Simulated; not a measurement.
PtS2, PtSe2, PtTe2: one prototype (1T monolayer), with S, Se, Te on the same site. Each was relaxed with r2SCAN, and the gaps are read on those cells (d direct, i indirect). All cells are spin-unpolarised, without nuclear motion, and some may be hypothetical.

```json
{"compound": "PtS2", "a (Å)": "3.538", "gap, r2SCAN (eV)": "2.05 i (K–Γ (0.50) → Γ–M (0.47))", "gap, HSE06 (eV)": "2.67 i (K–Γ (0.50) → Γ–M (0.47))", "gap, PBE0 (eV)": "3.34 i (K–Γ (0.50) → Γ–M (0.47))"}
{"compound": "PtSe2", "a (Å)": "3.703", "gap, r2SCAN (eV)": "1.59 i (K–Γ (0.88) → Γ–M (0.46))", "gap, HSE06 (eV)": "1.94 i (Γ → Γ–M (0.46))", "gap, PBE0 (eV)": "2.56 i (Γ → Γ–M (0.46))"}
```

**Question.** Fill in the row for PtTe2.

**Answer.**
```tsv
compound	a (Å)	gap, r2SCAN (eV)	gap, HSE06 (eV)	gap, PBE0 (eV)
PtTe2	3.983	0.86 i (Γ → K–Γ (0.27))	1.11 i (Γ → K–Γ (0.27))	1.72 i (Γ → K–Γ (0.27))
```
Pt is surrounded by 6 Te at 2.69 Å; Te is surrounded by 3 Pt at 2.69 Å.

Spin-orbit coupling is left out, which matters wherever the heavy atoms make up the band edges.

Where an edge lies off the special points, it is a point of the mesh or the k point where a search put PBE's edge or least direct gap, reused for the other functionals, whose own edges may lie a little apart.

The meshes of the hybrids are coarse, so their gaps aren't converged to the digits shown.

Time and hardware: 14 of the runs behind this (inputs of 3 atoms) took 4.8 s to 1.7 min of wall time each (median 18 s), on 2 threads of AMD EPYC 7R13 (Zen 3), where recorded, plus one NVIDIA H100 GPU for 8 of the runs. Some hosts were shared with other jobs. The program was a development build.
